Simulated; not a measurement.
# PAs: the cell at several levels of theory

The task here is to estimate one member of a computed series from the others.

Code: an electronic-structure code. PAW datasets, plane waves, zero pressure. These are computed values for a spin-unpolarised cell that may be hypothetical; none is a measurement.

### The structure to begin with

In-plane lattice: a = 4.627 Å, b = 3.340 Å, γ = 90.0°; thickness between the outer nuclei 2.12 Å. Near P stand 2 As at 2.23 Å and 1 P at 2.28 Å; near As stand 2 P at 2.23 Å and 1 As at 2.28 Å.

Structure file:

```
CELL_PARAMETERS angstrom
4.62699 0.00000 0.00000
0.00000 3.34046 0.00000
0.00000 0.00000 19.00000
ATOMIC_POSITIONS crystal
P 0.09000 0.00000 0.55583
As 0.41000 0.50000 0.55583
As 0.59000 0.50000 0.44417
P 0.91000 0.00000 0.44417
```
The sheet repeats along a and b alone.

The first run:

input.yaml reads:

```yaml
crystal:
  lattice:
    - [4.6269869605, 0.0, 0.0]
    - [0.0, 3.3404588788, 0.0]
    - [0.0, 0.0, 19.0]
  atoms:
    - { symbol: P, position: [0.09, 0.0, 0.5558327053] }
    - { symbol: As, position: [0.41, 0.5, 0.5558327053] }
    - { symbol: As, position: [0.59, 0.5, 0.4441672947] }
    - { symbol: P, position: [0.91, 0.0, 0.4441672947] }
  periodic: [true, true, false]
kpoints:
  mp_grid: { grid: [6, 8, 1] }
hamiltonian:
  xc: pbe
scf:
  occupations: { method: fermi_dirac, width: 0.02 }
relax:
  f_tol: 0.005
  cell: {}
output:
  write_density: true
  write_potential: true
  elf: true
  volumetric_format: npy
```

Steps of the session up to this table: PBE: cell and atoms; Relaxation with r2SCAN; PBEsol: cell and atoms; Relaxing with LDA; HSE06: cell and atoms.

One table of the session follows, with a row left open; its other results are not shown here.

```
 level  a (Å)  b (Å)  area (Å²/atom)
   PBE  4.675  3.499           4.090
r2SCAN  4.702  3.472           4.081
PBEsol  4.366  3.508           3.828
   LDA      ?      ?               ?
 HSE06  4.473  3.524           3.940
```

Estimate the missing values for LDA.

**Answer.** a (Å): 4.284; b (Å): 3.496; area (Å²/atom): 3.745. In the column «a (Å)» it is the lowest.

The area runs from LDA (least) to PBE (most), a spread of 9.2 %, or 4.5 % in length if all axes shared it alike. The meshes differ: PBE 6×8×1, r2SCAN 6×6×1, PBEsol 6×6×1, LDA 6×6×1, HSE06 4×4×1.

To keep in mind: Warnings in the runs' records: band table not solved further, slab cell height set, xc potential rough in thin density.

Wall times with 4 atoms in the input: r2SCAN relaxation, 20 s; LDA relaxation, 44 s; PBEsol relaxation, 51 s; PBE relaxation, 54 s; HSE06 relaxation, 3.7 min. They ran on one NVIDIA H100 GPU, with 2 threads of AMD EPYC 7R13 (Zen 3). The times give a sense of scale, and aren't a controlled comparison. The hosts were shared with other jobs. The program was a development build.
